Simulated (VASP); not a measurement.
GeS, 2 atoms in the cell. The structure is orthorhombic, space group Cmmm (No. 65). Conventional cell: a = 3.745 Å, b = 6.219 Å, c = 3.585 Å, α = 90.00°, β = 90.00°, γ = 90.00°. Ge (site symmetry mmm) has 4 S at 2.59 Å as nearest neighbours. Around S (site symmetry mmm) lie 4 Ge at 2.59 Å. The cell was built by a generator and needn't be a form met in nature. The cell isn't the ideal one: species swapped into the TaRe type (Cmmm, No. 65).

- Program: VASP 6.6.1
- Task: single point
- Functional: PBE
- Potentials or basis: VASP PAW PBE potentials, release 64 (Ge_d, S)
- Cutoff: 520 eV
- k mesh: 18 × 18 × 16
- Occupations: gaussian, width 0.1 eV
- Spin: no spin polarisation
- Dipole correction: no
- Further INCAR settings: ALGO = Fast; EDIFF = 1e-07; NBANDS = 17

Potentials or basis: VASP PAW PBE potentials, release 64 (Ge_d, S).

The run is started by

```console
$ cat potpaw_PBE.64/Ge_d/POTCAR potpaw_PBE.64/S/POTCAR > POTCAR
$ mpirun -np 1 vasp_std > vasp.out
```

Hardware: 1 thread of Intel(R) Xeon(R) 6975P-C (Granite Rapids), with other jobs on the host.

Question: Estimate the wall time of this run.

Answer: Run time: 4.3 min on 1 thread of Intel(R) Xeon(R) 6975P-C (Granite Rapids), on a shared host, peak memory 0.61 GiB. Counts: scf iterations 15, k points 819.
